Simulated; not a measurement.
A relaxation of cell and atoms of YB3N4, ordered on the wurtzite lattice (Cm) with 8 atoms a cell with the program, at the level PBE. The start is a rough guess from atomic radii.

```yaml
crystal:
  lattice:
    - [5.1511726713, -1.3933922402, 0.0]
    - [5.1511726713, 1.3933922402, 0.0]
    - [-2.2614756587, 0.0, 4.2642972534]
  atoms:
    - { symbol: B, position: [0.0, 0.0, 0.3333333333] }
    - { symbol: B, position: [0.25, 0.25, 0.9166666667] }
    - { symbol: "N", position: [0.8125, 0.8125, 0.1458333333] }
    - { symbol: "N", position: [0.0625, 0.0625, 0.7291666667] }
    - { symbol: B, position: [0.5, 0.5, 0.8333333333] }
    - { symbol: "Y", position: [0.75, 0.75, 0.4166666667] }
    - { symbol: "N", position: [0.3125, 0.3125, 0.6458333333] }
    - { symbol: "N", position: [0.5625, 0.5625, 0.2291666667] }
kpoints:
  mp_grid: { grid: [8, 8, 6] }
hamiltonian:
  xc: pbe
scf:
  occupations: { method: fermi_dirac, width: 0.02 }
relax:
  f_tol: 0.005
  cell: {}
```

Some lines of the output have been replaced by numbered gaps.
```
Pseudopotential: B, paw, valence charge 3, recommended cutoff 420 eV (normal)
Pseudopotential: N, paw, valence charge 5, recommended cutoff 420 eV (normal)
Pseudopotential: Y, paw, valence charge 11, recommended cutoff 420 eV (normal)
Functional definition: PBE
Crystal: 8 atoms, lattice volume = 61.215 Å³
Basis set: ecut = 420 eV, 1191 PW (Γ)
Bands: 28, of which v1, the nominal top of the filled ones, is band 20 counted from 1 (19 counted from 0)
Symmetry: 2 space group operations
Space group: Cm (ITA 8)
k-points: 114 of 384 (time reversal used)
relax step 1: F+E_penalty+E_count = -5843.54907017 eV  max|allowed force component| = 2.227e1 eV/Å  Δτ_max = 0.0000 Å  P = +81.059 GPa  Ω = 61.215 Å³
--- Relaxed structure (25 steps of the walk, 23 accepted, 3 SCFs on fresh bases) ---
[1]
```

Question: What stood in the gaps? They hold the relaxed structure.

Answer:
```
[1]
  F+E_penalty+E_count = -5858.52302180 eV   max|allowed force component| = 1.672e-3 eV/Å
  cell:  # Å, volume = 70.0119 Å³
    - [4.819074, -1.365907, 0.635493]
    - [4.819074, 1.365907, 0.635493]
    - [-1.589597, 0.000000, 5.108486]
  atoms:
    - { symbol: B, position: [-0.050390, -0.050390, 0.167656] }
    - { symbol: B, position: [0.264028, 0.264028, 0.942341] }
    - { symbol: N, position: [0.800441, 0.800441, 0.103109] }
    - { symbol: N, position: [0.106675, 0.106675, 0.792257] }
    - { symbol: B, position: [0.520767, 0.520767, 0.844716] }
    - { symbol: Y, position: [0.720145, 0.720145, 0.501577] }
    - { symbol: N, position: [0.366282, 0.366282, 0.732140] }
    - { symbol: N, position: [0.522050, 0.522050, 0.166203] }
```
The trailing digits, and the zero of the energies, depend on the potentials and thresholds.

The walk took 25 steps, besides SCFs solved again on a fresh basis, and changed the volume by +14.4 %. The last SCF, on a fresh basis, lies 1872 meV an atom below the first. Final cell: the symmetry is Cm (No. 8, monoclinic); a = 9.722 Å, b = 2.732 Å, c = 5.350 Å, β = 99.8° in the conventional setting, 8.75 Å³ an atom. B is surrounded by 3 N at 1.43–1.54 Å; B is surrounded by 4 N at 1.60–1.62 Å; N is surrounded by 3 B at 1.43–1.62 Å and 1 Y at 2.39 Å; N is surrounded by 3 B at 1.60–1.65 Å and 2 Y at 2.47 Å; B is surrounded by 4 N at 1.52–1.72 Å; Y is surrounded by 6 N at 2.19–2.47 Å; N is surrounded by 2 B at 1.52–1.62 Å and 2 Y at 2.19 Å; N is surrounded by 3 B at 1.54–1.72 Å and 1 Y at 2.40 Å.

Run as `dft run input.yaml --threads 4 --pin off --max-ram 6451MiB --backend cpu --events-out ev --progress --plain --runs-dir out`. It took 120 s on 4 threads of Arm Neoverse V2 (shared host); peak host memory 0.49 GiB.

These are computed values for a spin-unpolarised cell that may be hypothetical; none is a measurement.
